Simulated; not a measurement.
Theory: DFT PBE, scalar-relativistic, plane waves, PAW. All cells share a 420 eV cutoff and Γ-centred k meshes spaced about 0.3 Å⁻¹ or finer (0.25 for metals, 2π included). No spin polarisation.

These are static total energies at zero pressure.

Compare these two cells of Rb3NbS3, each relaxed at this level.

A.

```yaml
crystal:
  lattice:
    - [5.62157, 3.24562, 2.26245]
    - [-5.62157, 3.24562, 2.26245]
    - [0.00000, -6.49123, 2.26245]
  atoms:
    - { symbol: Rb, position: [0.53235, 0.53235, 0.13087] }
    - { symbol: Rb, position: [0.53235, 0.13087, 0.53235] }
    - { symbol: Rb, position: [0.13087, 0.53235, 0.53235] }
    - { symbol: Nb, position: [0.89531, 0.89531, 0.89531] }
    - { symbol: S, position: [0.66851, 0.02005, 0.02005] }
    - { symbol: S, position: [0.02005, 0.02005, 0.66851] }
    - { symbol: S, position: [0.02005, 0.66851, 0.02005] }
```

B.

```yaml
crystal:
  lattice:
    - [11.53006, 0.00000, 0.00000]
    - [-5.76503, 9.98532, 0.00000]
    - [0.00000, 0.00000, 6.33203]
  atoms:
    - { symbol: Rb, position: [0.22968, 0.00000, 0.00000] }
    - { symbol: Rb, position: [0.00000, 0.22968, 0.00000] }
    - { symbol: Rb, position: [0.77032, 0.77032, 0.00000] }
    - { symbol: Nb, position: [0.00000, 0.00000, 0.50000] }
    - { symbol: S, position: [0.19787, 0.00000, 0.50000] }
    - { symbol: S, position: [0.00000, 0.19787, 0.50000] }
    - { symbol: S, position: [0.80213, 0.80213, 0.50000] }
```

Question: Which would you expect to be lower, and how large is the difference?

Answer: A is lower, by 192 meV/atom. A has space group R3m (No. 160), 35.4 Å³/atom and a gap of 0.95 eV on its mesh; B has space group P-62m (No. 189), 104.1 Å³/atom and a gap of 0.97 eV. Counting S atoms around Nb and Rb (those within 1.25 times the shortest such distance or 1.15 times the sum of covalent radii), A has Rb 6, Nb 3 and B has Rb 2, Nb 3. In A, Rb is surrounded by 4 S at 3.38–3.58 Å, 2 S at 3.84 Å, 2 Nb at 4.04–4.26 Å and 4 Rb at 4.11 Å; Nb is surrounded by 3 S at 2.28 Å and 6 Rb at 4.04–4.26 Å; S is surrounded by 1 Nb at 2.28 Å, 4 Rb at 3.38–3.58 Å and 2 Rb at 3.84 Å. In B, Rb has 2 S at 3.19 Å and 2 Nb at 4.13 Å; Nb has 3 S at 2.28 Å and 6 Rb at 4.13 Å; S has 1 Nb at 2.28 Å and 2 Rb at 3.19 Å. Both come from trial cells of a structure search.

No dispersion correction is applied, so the spacing and binding between layers, chains or molecules are poorly described (P-62m), and this can change margins and order among such cells. Kohn–Sham gaps at this level usually fall short of measured ones. With atoms moved at random, A came back. B had no clear such test and can be a saddle point.

Wall time of the runs, where recorded: PBE cell relaxation (2 runs, 7 atoms), 55 to 93 s each on one thread; PBE phonon run, 7.7 min on 3 threads. They ran on AMD EPYC 7R43 (Zen 3). Launch command of the longest: `dft run input.yaml --threads 3 --pin off --max-ram 7680MiB --backend cpu --events-out ev --progress --plain --runs-dir out`. Each time covers all that its run computed. The hosts were shared, and the program was a development build.
